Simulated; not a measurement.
Method: DFT PBE, scalar-relativistic, plane waves, PAW. Settings: cutoff 420 eV, Γ-centred meshes spaced at most about 0.3 Å⁻¹, and about 0.25 Å⁻¹ or finer for metals (2π included), Gaussian smearing. No spin polarisation.

Temperature and zero-point effects are left out.

Two forms of Y3F were relaxed alike.

1.

```xyz
4
Lattice="4.8175 0.0000 0.0000 0.0000 4.8175 0.0000 0.0000 0.0000 4.8175" Properties=species:S:1:pos:R:3 pbc="T T T"
Y     0.0000    2.4088    2.4088
Y     2.4088    0.0000    2.4088
Y     2.4088    2.4088    0.0000
F     0.0000    0.0000    0.0000
```

2.

```xyz
4
Lattice="6.2667 0.0000 0.0000 -3.1333 5.4271 0.0000 0.0000 0.0000 3.3620" Properties=species:S:1:pos:R:3 pbc="T T T"
Y     3.1333    0.0000    0.0000
Y    -1.5667    2.7135    0.0000
Y     1.5667    2.7135    0.0000
F     0.0000    0.0000    0.0000
```

Task: Which form is favoured at zero pressure, and by what margin per atom?

Result: Cell 1 is lower, by 63 meV/atom. Cell 1 has space group Pm-3m (No. 221), 28.0 Å³/atom and no gap on its mesh; cell 2 has space group P6/mmm (No. 191), 28.6 Å³/atom and no gap. Counting Y atoms around F (those within 1.25 times the shortest such distance or 1.15 times the sum of covalent radii; the shortest distance is added where it is long for a bond), cell 1 has F 12 from 3.4 Å and cell 2 has F 6 from 3.1 Å. Both come from invented guesses. The lowest form computed isn't among them: it has space group P4/mmm (No. 123), 27.4 Å³/atom and lies 263 meV/atom below the best shown.

Cells relaxed within their symmetry can be saddle points. Some candidate types were left out of the draw beforehand, so a known form may be missing.
